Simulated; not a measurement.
These are results of DFT PBE, scalar-relativistic, plane waves, PAW, and for the lanthanide a 4f-in-core norm-conserving potential, in the program, not measurements. All cells share a 690 eV cutoff and Γ-centred k meshes spaced at most about 0.3 Å⁻¹ (about 0.25 or finer for metals, 2π included). No spin polarisation.

These are static total energies at zero pressure.

Compare these two cells of SmIn2As3, each relaxed at this level.

A.

```cif
data_structure
_symmetry_space_group_name_H-M 'P6/mmm'
_symmetry_Int_Tables_number 191
_cell_length_a 5.9333
_cell_length_b 5.9333
_cell_length_c 5.4893
_cell_angle_alpha 90.000
_cell_angle_beta 90.000
_cell_angle_gamma 120.000
_cell_volume 167.35
loop_
_atom_site_label
_atom_site_type_symbol
_atom_site_symmetry_multiplicity
_atom_site_Wyckoff_symbol
_atom_site_fract_x
_atom_site_fract_y
_atom_site_fract_z
_atom_site_occupancy
Sm1 Sm 1 a 0.00000 0.00000 0.00000 1
In1 In 2 d 0.33333 0.66667 0.50000 1
As1 As 3 f 0.50000 0.00000 0.00000 1
```

B.

```cif
data_structure
_symmetry_space_group_name_H-M 'P6/mmm'
_symmetry_Int_Tables_number 191
_cell_length_a 5.7720
_cell_length_b 5.7720
_cell_length_c 5.2122
_cell_angle_alpha 90.000
_cell_angle_beta 90.000
_cell_angle_gamma 120.000
_cell_volume 150.39
loop_
_atom_site_label
_atom_site_type_symbol
_atom_site_symmetry_multiplicity
_atom_site_Wyckoff_symbol
_atom_site_fract_x
_atom_site_fract_y
_atom_site_fract_z
_atom_site_occupancy
Sm1 Sm 1 a 0.00000 0.00000 0.00000 1
In1 In 2 c 0.66667 0.33333 0.00000 1
As1 As 3 g 0.50000 0.50000 0.50000 1
```

**Question.** Which would you expect to be lower, and how large is the difference?

**Answer.** A is lower, by 197 meV/atom. A has space group P6/mmm (No. 191), 27.9 Å³/atom and no gap on its mesh; B has space group P6/mmm (No. 191), 25.1 Å³/atom and no gap. Counting As atoms around In and Sm (those within 1.25 times the shortest such distance or 1.15 times the sum of covalent radii, 1.27 where that leaves under three; the shortest distance is added where it exceeds 1.18 times the sum of covalent radii), A has Sm 6, In 6 from 3.2 Å and B has Sm 12 from 3.9 Å, In 6 from 3.1 Å. The lower one is the more open, so pressure narrows the difference. Both come from invented guesses. The lowest form computed isn't among them: it has Sm and In ordered on rock salt sites, space group P-3m1 (No. 164), 24.7 Å³/atom and lies 0.30 eV/atom below the best shown.

Cells relaxed within their symmetry can be saddle points. Some candidate types were left out of the draw beforehand, so a known form may be missing.

The lanthanide is trivalent by construction, without f bands, f moments or other valences.
